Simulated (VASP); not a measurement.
Here is a VASP 6.6.1 calculation.

INCAR

```
SYSTEM = CaS
PREC     = Accurate       ! precision mode
ENCUT    = 520            ! plane-wave cutoff, eV
EDIFF    = 1E-7           ! SCF threshold, eV
ISMEAR   = -1             ! smearing method
SIGMA    = 0.02           ! smearing width, eV
LREAL    = .FALSE.        ! projectors in reciprocal space
LASPH    = .TRUE.         ! aspherical terms in the spheres
NELM     = 60             ! most SCF steps
ALGO     = Fast           ! electronic algorithm
ISIF     = 2              ! what is computed and relaxed
LWAVE    = .FALSE.        ! write WAVECAR
LCHARG   = .FALSE.        ! write CHGCAR
GGA      = PE             ! functional
NBANDS   = 15             ! bands
```

The input KPOINTS:

```
Automatic mesh
0
G
  8 8 8
  0 0 0
```

Contents of POSCAR:

```
CaS
1.0
    3.5265845905      0.0000000000      0.0000000000
    0.0000000000      3.5265845905      0.0000000000
    0.0000000000      0.0000000000      3.4787322027
Ca S
1 1
Direct
    0.0000000000      0.0000000000      0.0000000000
    0.5000000000      0.5000000000      0.5000000000
```

Potentials or basis: VASP PAW PBE potentials, release 64 (Ca_sv, S).

Launch:

```bash
$ cat potpaw_PBE.64/Ca_sv/POTCAR potpaw_PBE.64/S/POTCAR > POTCAR
$ mpirun -np 1 vasp_std > vasp.out
```

Estimate the pressure.

-1.0 GPa.

Predict the band gap on the k mesh.

1.24 eV, direct.

Stress tensor (GPa, compression positive):
```
-1.80  0.00  0.00
 0.00 -1.80  0.00
 0.00  0.00  0.67
```

A k mesh can miss the band edges.

Time and hardware: the PBE single point behind this (2 atoms in its input) took 28 s on one MPI rank of AMD EPYC 9R45 (Zen 5). The host was shared with other jobs, which can slow a run.
